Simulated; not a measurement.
**Bi started on a Sn site and a Te vacancy, 9.43 Å apart on the ideal sites in rocksalt SnTe, 63 atoms, charge −1**

Theory: DFT, PBEsol, PAW, plane waves.

Command:

```sh
dft run in.yaml --threads 8 --pin off --max-ram 118750MiB --runs-dir r --events-out ev --progress --plain --backend cuda --devices 0, --max-vram 170GiB
```

The input less its lattice and atoms:

```yaml
crystal:
  symmetry: { detect: false }
kpoints:
  mp_grid: { grid: [1, 1, 1], shift: [0.25, 0.25, 0.25] }
hamiltonian:
  xc: pbesol
total_charge: -1
scf:
  occupations: { method: fermi_dirac, width: 0.01 }
relax:
  f_tol: 0.03
  max_steps: 80
  escape_saddle: false
  adjacent_minimum: "off"
output:
  forces: true
  eigenvalues: true
  populations: true
  charged_corrections: { epsilon: 400 }
```

Start:

```xyz
63
Lattice="12.5690 0.0000 0.0000 0.0000 12.5690 0.0000 0.0000 0.0000 12.5690" Properties=species:S:1:pos:R:3 pbc="T T T"
Te    3.1420    0.0299    6.2800
Te    3.1710    6.2740   12.5669
Te    3.1373    6.3085    6.3027
Te    9.3982   12.5582    0.0068
Te    9.4329    0.0253    6.2587
Te    9.4130    6.2786    0.0042
Te    9.4309    6.3100    6.2433
Te    0.0220    3.1331   12.5236
Te    0.0151    3.1644    6.2947
Te   12.5450    9.4216   12.5581
Te   12.5416    9.4344    6.3203
Te    6.2774    3.1590    0.0177
Te    6.2964    3.1688    6.2870
Te    6.2900    9.4394   12.5301
Te    6.2631    9.4301    6.2673
Te   12.5486    0.0266    3.1316
Te    0.0185    0.0199    9.4657
Te    0.0024    6.3108    3.1501
Te   12.5572    6.2965    9.4375
Te    6.2524   12.5540    3.1111
Te    6.2461    0.0145    9.4297
Te    6.2769    6.2791    3.1601
Te    6.2776    6.3089    9.4011
Te    3.1597    3.1357    3.1647
Te    3.1409    3.1459    9.4362
Te    3.1625    9.4382    3.1551
Te    3.1197    9.4138    9.4144
Te    9.4311    3.1504    3.1523
Te    9.4530    3.1698    9.4360
Te    9.4518    9.4179    3.1226
Te    9.3888    9.4269    9.4471
Sn    0.0273   12.5629   12.5393
Sn   12.5384   12.5418    6.3045
Sn   12.5167    6.2808    0.0212
Sn    0.0308    6.2717    6.2678
Sn    6.2492   12.5494   12.5611
Sn    6.3273   12.5659    6.2766
Sn    6.2469    6.2637    0.0067
Sn    3.1491    3.1270    0.0084
Sn    3.1226    3.1376    6.2243
Sn    3.1616    9.3641   12.5374
Sn    3.1489    9.3865    6.3176
Sn    9.4229    3.1516   12.5578
Sn    9.4469    3.1296    6.3059
Sn    9.4213    9.4158   12.5493
Sn    9.4461    9.4646    6.2636
Sn    3.1344    0.0142    3.1411
Sn    3.1603   12.5682    9.4038
Sn    3.1178    6.2868    3.1280
Sn    3.1444    6.2979    9.4503
Sn    9.4073   12.5453    3.1563
Sn    9.4350   12.5615    9.4508
Sn    9.4029    6.2620    3.1277
Sn    9.3920    6.2727    9.4065
Sn    0.0061    3.1796    3.1400
Sn   12.5414    3.1349    9.4055
Sn    0.0296    9.4751    3.1540
Sn    0.0138    9.4447    9.4114
Sn    6.2673    3.1594    3.1642
Sn    6.3067    3.1441    9.4246
Sn    6.2846    9.4084    3.1391
Sn    6.2657    9.4124    9.4312
Bi    6.2875    6.2780    6.3059
```

Steps:

```tsv
step	energy less the first (eV)	largest force component (eV/Å)
start	0.000	0.404
1	-0.331	0.179
2	-0.429	0.096
3	-0.472	0.061
4	-0.499	0.059
5	-0.520	0.047
6	-0.534	0.058
7	-0.560	0.087
8	-0.595	0.113
9	-0.638	0.226
10	-0.730	0.330
11	-0.879	0.540
12	-1.042	0.568
13	-1.213	0.443
14	-1.355	0.310
15	-1.452	0.161
16	-1.527	0.220
17	-1.590	0.133
18	-1.604	0.098
19	-1.615	0.030
20	-1.616	0.028
```

A structure on the way, about -0.43 eV from the start:

```
Te Sn Bi
1.0
    12.56900    0.00000    0.00000
     0.00000   12.56900    0.00000
     0.00000    0.00000   12.56900
Te Sn Bi
31 31 1
Direct
  0.24948 0.00362 0.49931
  0.24962 0.49837 0.00284
  0.24831 0.50434 0.50273
  0.75073 0.00011 0.99959
  0.74913 0.99716 0.50018
  0.75018 0.50036 0.99685
  0.75108 0.49721 0.49736
  0.00738 0.24212 0.00121
  0.00259 0.25008 0.50020
  0.99231 0.74303 0.99435
  0.99596 0.74922 0.49427
  0.50695 0.25852 0.00716
  0.50358 0.25031 0.50637
  0.49145 0.75863 0.99963
  0.49587 0.75106 0.49870
  0.00789 0.00099 0.24200
  0.99208 0.99525 0.74171
  0.00325 0.50086 0.24971
  0.99616 0.49592 0.74851
  0.50761 0.00847 0.25799
  0.49277 0.00011 0.75689
  0.50485 0.50753 0.25013
  0.49625 0.49955 0.75129
  0.25812 0.25859 0.25734
  0.24909 0.24467 0.75905
  0.24887 0.75898 0.24447
  0.24146 0.74528 0.74479
  0.75788 0.25197 0.25116
  0.74922 0.24820 0.75098
  0.74922 0.75197 0.24796
  0.74284 0.74843 0.74686
  0.01711 0.99032 0.98939
  0.00064 0.99788 0.49162
  0.99910 0.49277 0.99819
  0.99975 0.49799 0.49881
  0.48500 0.00967 0.00988
  0.49874 0.00001 0.50662
  0.49805 0.50597 0.00039
  0.25849 0.22926 0.00929
  0.25197 0.25028 0.50678
  0.24039 0.76203 0.99255
  0.24646 0.75323 0.49418
  0.75649 0.24879 0.00064
  0.75298 0.24714 0.50013
  0.74339 0.75034 0.99722
  0.74751 0.74688 0.49683
  0.25972 0.01150 0.23336
  0.24080 0.99300 0.76502
  0.25222 0.50800 0.25097
  0.24557 0.49436 0.75238
  0.75739 0.00045 0.24933
  0.74388 0.99729 0.75082
  0.75393 0.50079 0.24712
  0.74698 0.49706 0.74744
  0.00631 0.25175 0.25056
  0.99830 0.24587 0.74908
  0.99879 0.74984 0.24466
  0.99265 0.74425 0.74354
  0.50784 0.25738 0.25638
  0.49920 0.24922 0.75600
  0.50038 0.75754 0.24978
  0.49392 0.74860 0.74926
  0.49950 0.49963 0.50081
```

End:

```xyz
63
Lattice="12.5690 0.0000 0.0000 0.0000 12.5690 0.0000 0.0000 0.0000 12.5690" Properties=species:S:1:pos:R:3 pbc="T T T"
Te    3.2032    0.0751    6.3199
Te    3.1542    6.7617    0.0089
Te    3.1296    6.3867    6.3381
Te    9.4501    0.0824    0.0588
Te    9.4904    0.0771    6.3515
Te    9.4676    6.3783    0.0357
Te    9.4517    6.3655    6.3321
Te    0.1405    3.1788    0.0216
Te    0.0675    3.2178    6.3387
Te    0.0951    9.4947    0.0436
Te    0.0659    9.4947    6.3380
Te    6.3230    3.2011    0.0401
Te    6.3612    3.1817    6.3472
Te    6.3277    9.5032    0.0466
Te    6.3420    9.4873    6.3448
Te    0.0754    0.0604    3.2021
Te    0.0460    0.0458    9.4654
Te    0.0368    6.3555    3.1864
Te    0.0390    6.3527    9.4593
Te    6.3535    0.0717    3.2072
Te    6.3436    0.0534    9.4959
Te    6.3402    6.3709    3.1446
Te    6.3233    6.3480    9.4402
Te    3.1869    3.2078    3.1761
Te    3.1758    3.1757    9.5207
Te    3.2027    9.5044    3.1883
Te    3.1902    9.4881    9.5238
Te    9.4818    3.2261    3.2037
Te    9.4882    3.2209    9.4842
Te    9.4973    9.5091    3.2020
Te    9.4810    9.5054    9.4853
Sn    0.0096   12.5576   12.5379
Sn   12.5338   12.5479    6.2527
Sn   12.5526    6.1833   12.5065
Sn   12.4769    6.2157    6.2045
Sn    6.0209    0.0586   12.5035
Sn    6.1946   12.5262    6.2185
Sn    6.0897    6.2587   12.4801
Sn    3.0972    0.6470   12.5413
Sn    3.1167    3.1372    6.2968
Sn    3.0789   10.0400   12.5218
Sn    3.0945    9.4897    6.2357
Sn    9.4490    3.1678   12.5537
Sn    9.4393    3.1006    6.2635
Sn    9.3738    9.4835   12.5293
Sn    9.3954    9.4231    6.2376
Sn    3.0885    0.0518    2.9072
Sn    3.1063   12.5557    9.4773
Sn    3.0761    6.2698    2.9748
Sn    3.0727    6.1820    9.4663
Sn    9.3900    0.0010    3.0790
Sn    9.3973   12.5607    9.4177
Sn    9.4077    6.2578    3.0426
Sn    9.3726    6.2366    9.4036
Sn    0.0048    3.1056    3.0209
Sn   12.5660    3.0899    9.4378
Sn   12.5444    9.4149    3.0698
Sn   12.5202    9.3999    9.3902
Sn    6.2053    3.1184    3.0535
Sn    6.1705    3.0976    9.4604
Sn    6.2305    9.4585    3.0694
Sn    6.2092    9.4117    9.4086
Bi    6.1303    6.1963    6.1768
```

Self-consistency was reached.

Time: 21 s of wall time on one NVIDIA GB200 with 8 processor threads, on a host shared with other runs; peak host memory 2.2 GiB.

Problem. How much energy did the relaxation gain, and which atom moved most?

Solution. 1.62 eV in 20 steps, from a start with small random displacements; atom 39 (Sn) moved 2.48 Å, the median atom 0.11 Å (drift of the whole cell removed).

The run had no spin, and a state with a moment may lie lower. The one k point has no symmetry partners, which can distort the end along one axis.
